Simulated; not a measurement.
## CsGeI₃ (cubic perovskite) under strain

CsGeI₃, cubic perovskite, relaxed with r2SCAN in a plane-wave code. It is cubic, Pm-3m (No. 221); conventional cell a = 5.962 Å, 42.38 Å³ an atom. Around Cs lie 12 I at 4.22 Å; around Ge lie 6 I at 2.98 Å; around I lie 2 Ge at 2.98 Å and 4 Cs at 4.22 Å.

The axes x, y and z are those of this cell:
```xyz
5
Lattice="5.9616 0.0000 0.0000 0.0000 5.9616 0.0000 0.0000 0.0000 5.9616" Properties=species:S:1:pos:R:3 pbc="T T T"
Cs    0.0000    0.0000    0.0000
Ge    2.9808    2.9808    2.9808
I     2.9808    2.9808    0.0000
I     2.9808    0.0000    2.9808
I     0.0000    2.9808    2.9808
```

Unstrained: PBE gives a direct gap of 0.564 eV at R. r2SCAN gives a direct gap of 0.633 eV at R. With HSE06 the gap is 0.942 eV and direct, at R. Meshes: PBE 4×4×4, r2SCAN 4×4×4, HSE06 4×4×4. Strains are changes of length per length. After each strain the atoms were relaxed again with r2SCAN within the symmetry that the strain leaves, so tilts or polar shifts that break it weren't tested; points keep the names that they have in the unstrained zone. These are computed values for a spin-unpolarised cell that may be hypothetical; none is a measurement.

Changes of the least gap in eV (an overlap counts as a negative gap):
```
                                                      strain  volume change (%)  space group     PBE  r2SCAN   HSE06  energy rise, r2SCAN (meV/atom)
epitaxial -4.0 % in the xy plane, free normal strain +1.51 %               -6.4       P4/mmm  -0.564  -0.604  -0.621                            25.4
epitaxial -3.0 % in the xy plane, free normal strain +1.10 %               -4.9       P4/mmm  -0.408  -0.433  -0.444                            13.8
                            isotropic +5.0 % on every length              +15.8        Pm-3m  +0.443  +0.481  +0.513                            50.8
                                     uniaxial +0.5 % along x               +0.5       P4/mmm  -0.004  -0.003  -0.001                             0.1
```

Epitaxial -4.0 % in the xy plane, free normal strain +1.51 %. PBE: gap 0.56 before, 0 after (eV); it has closed. HSE06: the gap goes from 0.942 to 0.321 eV (-0.621 eV). Stress change with r2SCAN, compression positive: xx +2.59, yy +2.59, zz -0.01 GPa.

Epitaxial -3.0 % in the xy plane, free normal strain +1.10 %. HSE06: the gap goes from 0.942 to 0.498 eV (-0.444 eV). Stress change with r2SCAN, compression positive: xx +1.86, yy +1.86, zz -0.01 GPa.

Isotropic +5.0 % on every length. HSE06: the gap goes from 0.942 to 1.455 eV (+0.513 eV). Stress change with r2SCAN, compression positive: xx -2.14, yy -2.14, zz -2.14 GPa. For HSE06, dE_g/d ln V = 3.5 eV over this step.

Uniaxial +0.5 % along x, other directions held. HSE06: the gap goes from 0.942 to 0.941 eV (-0.001 eV). Stress change with r2SCAN, compression positive: xx -0.22, yy -0.04, zz -0.04 GPa.

No spin-orbit coupling is included; it can move band edges with weight on the heavy atoms by tenths of an eV.

The meshes of the hybrids are coarse, so their gaps aren't converged to the digits shown.

Wall time of the runs with 5 atoms in the input: PBE single point (5 runs), 1.3 to 2.2 s each; r2SCAN single point (5 runs), 3 to 4.3 s each; HSE06 single point (5 runs), 69 to 81 s each. They ran on 4 threads of Intel Xeon 6975P-C (Granite Rapids). Launch command: `dft run input.yaml --threads 4 --pin off --max-ram 4608MiB --backend cpu --events-out ev --progress --plain --runs-dir out`. This isn't a like-for-like benchmark. The hosts were shared with other jobs. The program was a development build.
